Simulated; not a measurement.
Structure: Ca2SeS, ordered on the rocksalt lattice (R-3m) with 4 atoms a cell, at its r2SCAN minimum. The symmetry is R-3m (No. 166, trigonal); conventional cell a = 4.111 Å, c = 20.160 Å, 24.59 Å³ an atom. S is surrounded by 6 Ca at 2.87 Å; Se is surrounded by 6 Ca at 2.94 Å; Ca is surrounded by 3 S at 2.87 Å and 3 Se at 2.94 Å.

```xyz
4
Lattice="2.0557 1.1868 6.7201 -2.0557 1.1868 6.7201 0.0000 -2.3737 6.7201" Properties=species:S:1:pos:R:3 pbc="T T T"
S     2.0557    1.1868    6.7201
Se    0.0000    0.0000   10.0801
Ca    0.0000    0.0000    5.0985
Ca    0.0000    0.0000   15.0617
```

The questions ask for values computed with a plane-wave code on this geometry. (Calculated; non-magnetic; the phase may be known or hypothetical.)

Q: What gap does r2SCAN give, and where are the band edges?

A: r2SCAN gives an indirect gap of 2.55 eV, from Γ to F; the least direct gap is 3.38 eV at F.

Q: What does PBE give for the gap (8×8×8 mesh)?

A: With PBE the valence top lies at Γ and the conduction bottom at F, 2.11 eV higher; the smallest vertical gap, at F, is 2.93 eV. The gap differs by -0.44 eV from r2SCAN's.

Q: Estimate the gap with PBE+SOC on 8×8×8.

A: The PBE+SOC gap is indirect, 2.01 eV (Γ to F), below the direct gap of 2.87 eV at F. Spin-orbit coupling itself accounts for -0.10 eV. The gap differs by -0.54 eV from r2SCAN's.

Q: How strongly does the crystal screen a field with clamped ions (r2SCAN)?

A: The clamped-ion dielectric constant comes out as 4.85 along x and y, 4.83 along z. Born charges, averaged over directions: S -2.40, Se -2.26, Ca +2.33 e.

Q: What do these levels agree on?

A: For gaps to 0.1 eV, spin-orbit coupling (up to 0.10 eV here) has to be included. All these functionals give a gap of the same kind, indirect.

Only the levels marked +SOC include spin-orbit coupling.

Cost: 7 timed runs behind this (inputs of 4 atoms) took 11 s to 7.2 min of wall time each (median 37 s), on 2 threads (processor not recorded). Of these: PBE band structure, 11 s; r2SCAN single point, 19 s; PBE relaxation, 28 s; r2SCAN relaxation, 40 s. This isn't a like-for-like benchmark. The program was a development build.
